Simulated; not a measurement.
CsGeCl3 in the cubic perovskite structure, relaxed with r2SCAN in a PAW code. Space group Pm-3m (No. 221), cubic; a = 5.288 Å in the conventional setting, 29.58 Å³ an atom. Cs is surrounded by 12 Cl at 3.74 Å; Ge is surrounded by 6 Cl at 2.64 Å; Cl is surrounded by 2 Ge at 2.64 Å and 4 Cs at 3.74 Å.

The axes x, y and z are those of this cell:
```
Cs Ge Cl
1.0
     5.28833    0.00000    0.00000
     0.00000    5.28833    0.00000
     0.00000    0.00000    5.28833
Cs Ge Cl
1 1 3
Direct
  0.00000 0.00000 0.00000
  0.50000 0.50000 0.50000
  0.50000 0.50000 0.00000
  0.50000 0.00000 0.50000
  0.00000 0.50000 0.50000
```

Unstrained: With PBE the gap is 0.922 eV and direct, at R. The r2SCAN gap is direct at R: 1.045 eV. The HSE06 gap is direct at R: 1.480 eV. Meshes: PBE 6×6×6, r2SCAN 6×6×6, HSE06 4×4×4. Strains are changes of length per length, and xy shears are angles. After each strain the atoms were relaxed again with r2SCAN within the symmetry that the strain leaves, so tilts or polar shifts that break it weren't tested; points keep the names that they have in the unstrained zone. The cell comes from a prototype generator: it can be a known phase or a hypothetical one. Spin polarisation is off.

Problem. One strain changed the r2SCAN stress by xx +2.19, yy +0.45, zz +0.45 GPa (compression positive) and the gap by -0.256 eV (PBE), -0.275 eV (r2SCAN), -0.284 eV (HSE06). Which kind of strain was it, and roughly how large?

Solution. Uniaxial -3.0 % along x, other directions held. The pattern of the stress gives the kind; the size needs the stiffness, so it is an estimate.

Problem. One strain changed the r2SCAN stress by xx -1.55, yy -1.55, zz -1.55 GPa (compression positive) and the gap by +0.281 eV (PBE), +0.304 eV (r2SCAN), +0.325 eV (HSE06). Which kind of strain was it, and roughly how large?

Solution. Isotropic +2.0 % on every length. The pattern of the stress gives the kind; the size needs the stiffness, so it is an estimate.

Problem. Apply isotropic +5.0 % on every length. How far does the gap move, against the unstrained cell?

Solution. PBE: the gap goes from 0.922 to 1.536 eV (+0.614 eV). r2SCAN: the gap goes from 1.045 to 1.711 eV (+0.666 eV). HSE06: the gap goes from 1.480 to 2.195 eV (+0.715 eV). The r2SCAN energy rises by 57.1 meV an atom.

Problem. Estimate what xy shear, engineering strain (angle) +0.5 % does to the gap.

Solution. PBE: the gap goes from 0.922 to 0.914 eV (-0.008 eV). r2SCAN: the gap goes from 1.045 to 1.036 eV (-0.009 eV). HSE06: the gap goes from 1.480 to 1.471 eV (-0.009 eV). The r2SCAN energy rises by 0.0 meV an atom.

Spin-orbit coupling is left out.

The meshes of the hybrids are coarse, so their gaps aren't converged to the digits shown.

Wall times with 5 atoms in the input: PBE single point (5 runs), 2.4 to 5.3 s each; r2SCAN single point (5 runs), 5.3 to 10 s each; HSE06 single point (5 runs), 81 s to 1.8 min each. They ran on 2 threads (processor not recorded). Launch command: `dft run input.yaml --threads 2 --pin off --max-ram 2211MiB --backend cpu --events-out ev --progress --plain --runs-dir out`. The times give a sense of scale, and aren't a controlled comparison. The program was a development build.
